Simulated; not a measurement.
Theory: DFT PBE, scalar-relativistic, plane waves, PAW. All cells share a 420 eV cutoff and Γ-centred k meshes spaced about 0.3 Å⁻¹ or finer (0.25 for metals, 2π included). No spin polarisation.

Relaxed structures of Hf2ZrGe2, with energies over the first row. Coordination counts Ge atoms around Hf and Zr (those within 1.25 times the shortest such distance or 1.15 times the sum of covalent radii; a slash parts the counts of unlike sites).

| # | form | sites | V (Å³/atom) | coordination | ΔE (meV/atom) |
| --- | --- | --- | --- | --- | --- |
| 1 | P4/mbm | Zr 2a; Hf 4h; Ge 4g | 19.2 | Hf 6, Zr 4 | 0 |
| 2 | Immm | Zr 2a; Hf 4j; Ge 4h | 19.5 | Hf 6, Zr 4 | 214 |

A further structure, relaxed alike:

Space group Cmmm (No. 65). a = 10.163 Å, b = 10.173 Å, c = 3.717 Å, α = 90.00°, β = 90.00°, γ = 90.00°
```json
{"atom": "Zr", "site": "4j", "symmetry": "m2m", "x": "0.5000", "y": "0.1701", "z": "0.5000"}
{"atom": "Hf", "site": "4e", "symmetry": "..2/m", "x": "0.2500", "y": "0.2500", "z": "0.0000"}
{"atom": "Hf", "site": "4h", "symmetry": "2mm", "x": "0.8301", "y": "0.0000", "z": "0.5000"}
{"atom": "Ge", "site": "4i", "symmetry": "m2m", "x": "0.5000", "y": "0.6301", "z": "0.0000"}
{"atom": "Ge", "site": "4g", "symmetry": "2mm", "x": "0.6318", "y": "0.0000", "z": "0.0000"}
```

Question: Where does it fall in the ranking, and at what energy?

Answer: It is the lowest, 22 meV/atom below row 1, with space group Cmmm (No. 65) and 19.2 Å³/atom. Counting Ge atoms around Hf and Zr, this cell has Hf 4/6, Zr 6 and row 1 has Hf 6, Zr 4. Zr is surrounded by 6 Ge at 2.75–2.87 Å, 4 Hf at 3.25 Å, 1 Zr at 3.46 Å, 2 Zr at 3.72 Å and 4 Hf at 3.77 Å; Hf on a site of symmetry 2/m is surrounded by 4 Ge at 2.81–2.82 Å, 4 Zr at 3.25 Å and 4 Hf at 3.25 Å; Hf on a site of symmetry 2mm is surrounded by 6 Ge at 2.74–2.86 Å, 4 Hf at 3.25 Å, 1 Hf at 3.45 Å, 2 Hf at 3.72 Å and 4 Zr at 3.77 Å; around Ge on a site of symmetry m2m lie 1 Ge at 2.65 Å, 2 Zr at 2.75 Å and 6 Hf at 2.82–2.86 Å; 1 more site not described.

For metals, differences of a few meV/atom aren't resolved. These runs have no spin–orbit coupling, which can matter for Hf. Trial moments fell under 0.15 μB along the way in Cmmm, P4/mbm and Immm; another start might hold them. With atoms moved at random, row 1 and the further cell came back. Row 2 had no clear such test and can be a saddle point. Some candidate types were left out of the draw beforehand, so a known form may be missing.

Wall-clock times, where recorded: PBE single point (3 runs, 5 to 10 atoms), 17 to 51 s each on one thread; PBE cell relaxation (3 runs, 5 to 10 atoms), 62 s to 1.9 min each on one thread; PBE phonon run, 9.2 min on 3 threads. They ran on AMD EPYC 9R45 (Zen 5). Launch command of the longest: `dft run input.yaml --threads 3 --pin off --max-ram 7680MiB --backend cpu --events-out ev --progress --plain --runs-dir out`. This isn't a like-for-like benchmark. The hosts were shared with other jobs. The program was a development build.
